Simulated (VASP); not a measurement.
The system is AlP.

```xyz
4
Lattice="4.0488 0.0000 0.0000 -2.0244 3.5063 0.0000 0.0000 0.0000 5.5300" Properties=species:S:1:pos:R:3 pbc="T T T"
Al    0.0000    2.3376    1.3825
Al    2.0244    1.1688    4.1475
P     2.0244    1.1688    1.3825
P     0.0000    2.3376    4.1475
```

The cell was built by a generator and needn't be a form met in nature.

Base run:

| Item | Value |
| --- | --- |
| Program | VASP 6.6.1 |
| Functional | r2SCAN |
| Potentials or basis | VASP PAW PBE potentials, release 64 (Al, P) |
| Cutoff | 520 eV |
| k mesh | 6 × 6 × 4 |
| Occupations | fermi-dirac, width 0.02 eV |
| Spin | no spin polarisation |

Its results: band gap on the k mesh 0.03 eV, indirect (least direct gap 0.75 eV); pressure -0.3 GPa.

**Question.** The run is repeated on the same cell with these changes: functional from r2SCAN to PBE; further incar settings from ALGO = Normal; EDIFF = 1e-07; NBANDS = 16 to ALGO = Fast; EDIFF = 1e-07; NBANDS = 16. What comes out?

**Answer.** Band gap on the k mesh none (metal or under the smearing width); pressure 1.4 GPa.

Caveats: the PAW data sets were made with another functional, which shifts forces and pressure a little (some runs).

A k mesh can miss the band edges.

Wall-clock times with 4 atoms in the input: PBE single point, 43 s; r2SCAN single point, 2.1 min. They ran on one MPI rank of Intel Xeon Platinum 8175M (Skylake/Cascade Lake). Launch command: `mpirun -np 1 vasp_std > vasp.out`. This isn't a like-for-like benchmark. The hosts were shared, so the times are rough.
